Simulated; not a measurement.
# LaSi2Ru3, a known structure type with other elements, at an estimated volume

```
La Si Ru
1.0
     5.90470    0.00000    0.00000
    -2.95235    5.11362    0.00000
     0.00000    0.00000    3.20931
La Si Ru
1 2 3
Direct
  0.00000 0.00000 0.00000
  0.33330 0.66670 0.00000
  0.66660 0.33330 0.00000
  0.50000 0.00000 0.50000
  0.50000 0.50000 0.50000
  0.00000 0.50000 0.50000
```

Level: PBE, no spin polarisation; 420 eV; 7×7×10 Γ-centred mesh; methfessel-paxton occupations (width 0.2072 eV); the program, fixed geometry.

Task: How is the charge shared?

Result: Bader charges in e: La +1.42, Si +0.67, Ru -0.92. In the mean La gives up most and Ru takes most.

Task: Is there a gap?

Result: It is a metal, with about 2.4 states/eV a cell as the mean within 0.25 eV of the Fermi level, mostly Ru d (57 %), La d (16 %) and Si p (12 %).

Task: Is the cell too large or too small?

Result: The pressure is 9.2 GPa (compression positive), so with the atoms held at these fractions the cell would first expand. The principal stresses 7.6, 7.6, 12.6 GPa differ, so its shape would change too.

Task: Is it stable against the elements?

Result: -0.59 eV an atom against the elements' usual phases (free molecules for gases, crystals otherwise, with no correction for O₂ or N₂), so it is bound against them; other compounds may still compete. Relaxing would lower it.

Origin: a known structure type with other elements, at an estimated volume, so it need not be a known compound. Caveats: wide smearing; f levels without a U or exact exchange are poorly placed.

Run time: the run behind this (6 atoms in its input) took 47 s of wall time on one thread (processor not recorded). The program was a development build.
